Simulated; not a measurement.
Relaxed sheet of NbTeS (a trial structure of the 1H type):

```
Nb S Te
1.0
     3.48773    0.00000    0.00000
    -1.74387    3.02046    0.00000
     0.00000    0.00000   32.00000
Nb S Te
1 1 1
Direct
  0.00000 0.00000 0.50570
  0.33333 0.66667 0.54993
  0.33333 0.66667 0.44437
```

All numbers below come from an electronic-structure code, DFT PBE+D3(BJ), scalar-relativistic, plane waves, PAW. Plane waves to 420 eV, a k mesh through Γ of 15×15×1 on the computed 3-atom cell and Gaussian smearing (0.10 eV); no spin polarisation. The sheet is isolated along c (Coulomb cut-off).

Atoms relax at each strain; stress is positive in compression. Unstrained: gap none (metal or semimetal), thickness 3.378 Å.

(1) How does it respond to biaxial strain of -4, -2, +2, +4, +7 %?

Spin-orbit coupling is left out, which matters for the bands of heavy elements. Spin polarisation was left out, and a magnetic state may lie lower.

Results:

(1)
| strain (%) | ΔE (meV/cell) | σxx (N/m) | σyy (N/m) | gap | thickness (Å) |
| --- | --- | --- | --- | --- | --- |
| -4 | 131.2 | 5.07 | 5.07 | none (metal or semimetal) | 3.496 |
| -2 | 32.3 | 2.46 | 2.46 | none (metal or semimetal) | 3.433 |
| +2 | 29.6 | -2.13 | -2.13 | none (metal or semimetal) | 3.326 |
| +4 | 113.0 | -3.90 | -3.90 | none (metal or semimetal) | 3.273 |
| +7 | 321.8 | -5.94 | -5.94 | none (metal or semimetal) | 3.194 |

Wall-clock times with 3 atoms in the input, where recorded: PBE+D3(BJ) cell relaxation, 86 s; PBE+D3(BJ) relaxation (5 runs), 83 s to 1.9 min each. They ran on one thread (processor not recorded). This isn't a like-for-like benchmark. The program was a development build.
